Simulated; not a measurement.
Structure optimisation: palladium, beta-Sn type

All numbers below come from DFT, BLYP, plane waves (420 eV) with PAW, scalar-relativistic. The PAW files were generated under PBE, with cores re-solved for the functional.

k-point mesh 13×13×9, Fermi-Dirac smearing 0.1 eV, no spin polarisation. Cell and atoms relax.

Starting structure:

```
Pd
1.0
    -2.41859    2.41859    1.32055
     2.41859   -2.41859    1.32055
     2.41859    2.41859   -1.32055
Pd
2
Direct
  0.00000 0.00000 0.00000
  0.75000 0.25000 0.50000
```

**Question.** The pressure at the start is 26.0 GPa. By how much does the volume change?

**Answer.** From 15.45 to 17.15 Å³ per atom, 11.0 %. The final cell has a = 2.752 Å, b = 8.968 Å, c = 2.779 Å.

The cell has left the beta-Sn structure type; it ends in Cmcm.

**Question.** How much energy does the relaxation gain?

**Answer.** 321.0 meV per atom.

The k-point mesh keeps fewer symmetry operations than the starting structure has, so the cell can leave it.

The BLYP relaxation behind this (2 atoms in its input) took 2.3 min of wall time on 2 threads (processor not recorded). The program was a development build.
